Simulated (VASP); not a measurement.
## From an unnamed-code input to VASP: LiBr (strained rocksalt)

Unnamed-code input

```yaml
crystal:
  lattice:
    - [0.0, 2.7395650468, 2.8784609946]
    - [2.7395650468, 0.0, 2.8784609946]
    - [2.7395650468, 2.7395650468, 0.0]
  atoms:
    - { symbol: Li, position: [0.0, 0.0, 0.0] }
    - { symbol: Br, position: [0.5, 0.5, 0.5] }
kpoints:
  mp_grid: { grid: [8, 8, 8] }
  band_path:
    path:
      - [0.0, 0.0, 0.0]
      - [0.5, 0.0, 0.5]
      - [0.625, 0.25, 0.625]
      - [0.375, 0.375, 0.75]
      - [0.5, 0.5, 0.5]
      - [0.5, 0.25, 0.75]
      - [0.075, 0.075, 0.15]
    npoints: 1
hamiltonian:
  xc: pbe
scf:
  occupations: { method: fermi_dirac, width: 0.02 }
  n_extra_bands: 4
output:
  forces: true
  stress: true
  eigenvalues: true
```

Task: Which VASP files do the same job?

Result: 

INCAR

```
IBRION = -1
GGA = PE
SIGMA = 0.02
LWAVE = .FALSE.
LREAL = .FALSE.
ISMEAR = -1
NSW = 0
ISIF = 2
ENCUT = 520
LCHARG = .FALSE.
LASPH = .TRUE.
EDIFF = 1E-7
NELM = 120
PREC = Accurate
NBANDS = 12
```

KPOINTS

```
KPOINTS created by Atomic Simulation Environment
0
Gamma
8 8 8
0 0 0
```

KPOINTS_OPT

```
special points
7
Reciprocal
0.0000000000 0.0000000000 0.0000000000 1
0.5000000000 0.0000000000 0.5000000000 1
0.6250000000 0.2500000000 0.6250000000 1
0.3750000000 0.3750000000 0.7500000000 1
0.5000000000 0.5000000000 0.5000000000 1
0.5000000000 0.2500000000 0.7500000000 1
0.0750000000 0.0750000000 0.1500000000 1
```

POSCAR

```
Li Br
 1.0000000000000000
     0.0000000000000000    2.7395650468000001    2.8784609946000002
     2.7395650468000001    0.0000000000000000    2.8784609946000002
     2.7395650468000001    2.7395650468000001    0.0000000000000000
 Li  Br
   1   1
Cartesian
  0.0000000000000000  0.0000000000000000  0.0000000000000000
  2.7395650468000006  2.7395650468000006  2.8784609946000002
```

VASP ran with the recommended PBE PAW datasets (10 valence electrons in the cell). Other inputs would serve too.

|  | unnamed code | VASP |
| --- | --- | --- |
| gap between bands v and c | 4.71 eV | 4.72 eV |
| least direct gap | 4.71 eV | 4.72 eV |
| pressure | -0.7 GPa | -0.7 GPa |

The two codes use different PAW datasets and cutoffs. VASP's cell holds 10 valence electrons and the unnamed code's 10. The unnamed code's stress includes a Pulay correction; VASP's doesn't.
